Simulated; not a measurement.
Level of theory: DFT PBE, scalar-relativistic, plane waves, PAW. All cells share a 420 eV cutoff and Γ-centred k meshes spaced at most about 0.3 Å⁻¹ (about 0.25 or finer for metals, 2π included). No spin polarisation in the final relaxations.

These are static total energies at zero pressure. All come from trial cells, and lower structures may exist.

**Question.** Order these relaxed structures of MgCdS by energy, lowest first, with the energy over the lowest of them.
A.

```
Mg Cd S
1.0
     3.74140    0.00000    0.00000
    -1.87070    3.24015    0.00000
     0.00000    0.00000    5.53745
Mg Cd S
1 1 1
Direct
  0.66667 0.33333 0.40127
  0.00000 0.00000 0.97576
  0.33333 0.66667 0.62298
```

B.

```
Mg Cd S
1.0
     3.51570    0.00000    0.00000
     0.00000    3.51570    0.00000
     0.00000    0.00000    6.61113
Mg Cd S
1 1 1
Direct
  0.00000 0.00000 0.50000
  0.00000 0.00000 0.00000
  0.50000 0.50000 0.50000
```

C.

```
Mg Cd S
1.0
     4.08963    0.00000    0.00000
    -2.04482    3.54173    0.00000
     0.00000    0.00000    6.54509
Mg Cd S
1 1 1
Direct
  0.00000 0.00000 0.50000
  0.66667 0.33333 0.00000
  0.33333 0.66667 0.50000
```

D.

```
Mg Cd S
1.0
     3.82158    0.00000    0.00000
     0.00000    3.82158    0.00000
     0.00000    0.00000    9.09610
Mg Cd S
2 2 2
Cartesian
  0.0000 1.9108 5.7183
  1.9108 0.0000 3.3778
  1.9108 1.9108 0.0000
  0.0000 0.0000 0.0000
  0.0000 1.9108 3.1940
  1.9108 0.0000 5.9021
```

**Answer.** D (0 meV/atom), A (24 meV/atom), B (94 meV/atom), C (110 meV/atom). Forms: D P4/nmm; A P3m1; B P4/mmm; C P-6m2. Counting S atoms around Cd and Mg (those within 1.25 times the shortest such distance or 1.15 times the sum of covalent radii, 1.27 where that leaves under three; the shortest distance is added where it exceeds 1.18 times the sum of covalent radii): D has Mg 5, Cd 4 from 3.7 Å; A has Mg 3, Cd 3; B has Mg 4, Cd 8 from 4.1 Å; C has Mg 3, Cd 6 from 4.0 Å.

No dispersion correction is applied, so the spacing and binding between layers, chains or molecules are poorly described (P-6m2), and this can change margins and order among such cells. Cells relaxed within their symmetry can be saddle points. The P3m1 cell of MgCdS came from shaking the P-6m2 one. Some candidate types were left out of the draw beforehand, so a known form may be missing.

Timing: 4 of the runs behind this (PBE cell relaxation; inputs of 3 to 6 atoms) took 28 s to 3.4 min of wall time each, on one thread of Intel Xeon Platinum 8259CL (Skylake/Cascade Lake). Launch command: `dft run input.yaml --threads 1 --pin off --max-ram 2560MiB --backend cpu --events-out ev --progress --plain --runs-dir out`. The hosts were shared, so the times are rough. The program was a development build.
